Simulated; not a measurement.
# Kick test of a cell of Mg3CdS4

The structure comes from a generated guess, relaxed at this level; another structure or a mixture of phases may lie lower.

The calculation used an electronic-structure code, DFT PBE, scalar-relativistic, plane waves, PAW. Cutoff 420 eV; k points 6×6×2 on the computed 8-atom cell (Γ-centred); Gaussian smearing, width 0.02 eV; no spin polarisation.

The cell below (8 atoms, space group P-4m2 (No. 115)) is relaxed within its symmetry.

```
Mg Cd S
1.0
     4.07694    0.00000    0.00000
     0.00000    4.07694    0.00000
     0.00000    0.00000   11.45996
Mg Cd S
3 1 4
Direct
  0.00000 0.00000 0.74442
  0.00000 0.00000 0.25558
  0.50000 0.50000 0.50000
  0.50000 0.50000 0.00000
  0.50000 0.00000 0.13453
  0.00000 0.50000 0.37780
  0.50000 0.00000 0.62220
  0.00000 0.50000 0.86547
```

For the test it was strained at random (σ = 1.5 % a component), the atoms were moved at random (σ = 0.05 Å), and all was relaxed again on a coarse 4×4×1 mesh (in the run’s order of axes) with 0.10 eV smearing, with no symmetry imposed.

Problem. What happens?

Solution. It returns, within 1 meV/atom of the unmoved cell on that mesh and with the same symmetry when read at 0.1 Å. So it is stable against the distortions that fit this cell and that this random move excites. Modes that don't fit the cell aren't tested.

Wall-clock times with 8 atoms in the input, where recorded: PBE single point, 1.9 s; PBE cell relaxation (2 runs), 18 to 26 s each. They ran on one thread of Intel Xeon 6975P-C (Granite Rapids). The times give a sense of scale, and aren't a controlled comparison. The hosts were shared, and the program was a development build.
